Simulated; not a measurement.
Computed with DFT PBE, scalar-relativistic, plane waves, PAW. Settings: cutoff 420 eV, Γ-centred meshes spaced at most about 0.3 Å⁻¹ (2π included), Gaussian smearing. No spin polarisation in the final relaxations.

These are static total energies at zero pressure.

Compare these two cells of Al3GaSb4, each relaxed at this level.

A.

```cif
data_structure
_symmetry_space_group_name_H-M 'P-43m'
_symmetry_Int_Tables_number 215
_cell_length_a 6.2248
_cell_length_b 6.2248
_cell_length_c 6.2248
_cell_angle_alpha 90.000
_cell_angle_beta 90.000
_cell_angle_gamma 90.000
_cell_volume 241.20
loop_
_atom_site_label
_atom_site_type_symbol
_atom_site_symmetry_multiplicity
_atom_site_Wyckoff_symbol
_atom_site_fract_x
_atom_site_fract_y
_atom_site_fract_z
_atom_site_occupancy
Al1 Al 3 d 0.50000 0.00000 0.00000 1
Ga1 Ga 1 b 0.50000 0.50000 0.50000 1
Sb1 Sb 4 e 0.24990 0.75010 0.24990 1
```

B.

```cif
data_structure
_symmetry_space_group_name_H-M 'P-4m2'
_symmetry_Int_Tables_number 115
_cell_length_a 4.4054
_cell_length_b 4.4054
_cell_length_c 12.4130
_cell_angle_alpha 90.000
_cell_angle_beta 90.000
_cell_angle_gamma 90.000
_cell_volume 240.91
loop_
_atom_site_label
_atom_site_type_symbol
_atom_site_symmetry_multiplicity
_atom_site_Wyckoff_symbol
_atom_site_fract_x
_atom_site_fract_y
_atom_site_fract_z
_atom_site_occupancy
Al1 Al 2 f 0.50000 0.50000 0.24949 1
Al2 Al 1 d 0.00000 0.00000 0.50000 1
Ga1 Ga 1 a 0.00000 0.00000 0.00000 1
Sb1 Sb 2 g 0.50000 0.00000 0.37474 1
Sb2 Sb 2 g 0.50000 0.00000 0.87528 1
```

Question: Which placement of the atoms is lower in energy, and by how much?

Answer: They are level within the accuracy (2 meV/atom apart, with A the lower in these runs). The two share one framework of sites and differ in which element sits where. A has Al and Ga ordered on zinc blende sites, space group P-43m (No. 215), 30.1 Å³/atom and a gap of 0.40 eV on its mesh; B has Al and Ga ordered on zinc blende sites, space group P-4m2 (No. 115), 30.1 Å³/atom and a gap of 0.74 eV. Counting Sb atoms around Al and Ga (those within 1.25 times the shortest such distance or 1.15 times the sum of covalent radii), A and B both have Al 4, Ga 4. In A, Al is surrounded by 4 Sb at 2.70 Å; Ga is surrounded by 4 Sb at 2.70 Å; Sb is surrounded by 3 Al at 2.70 Å and 1 Ga at 2.70 Å. In B, Al on a site of symmetry 2mm is surrounded by 4 Sb at 2.69–2.70 Å; Ga is surrounded by 4 Sb at 2.69 Å; Sb on its first site is surrounded by 4 Al at 2.70 Å; 2 more sites not described. Both come from invented guesses.

Spin–orbit coupling, which can matter for Sb, is left out. Kohn–Sham gaps at this level usually fall short of measured ones. The missing spin–orbit coupling can work the other way here. With atoms moved at random, P-43m came back. Other cells relaxed within their symmetry can be saddle points.

Timing: of two of the runs behind this (PBE cell relaxation; inputs of 8 atoms), the shorter needed 64 s of wall time and the longer 2.3 min, on one thread of Intel Xeon Platinum 8259CL (Skylake/Cascade Lake). Launch command: `dft run input.yaml --threads 1 --pin off --max-ram 2560MiB --backend cpu --events-out ev --progress --plain --runs-dir out`. The hosts were shared with other jobs. The program was a development build.
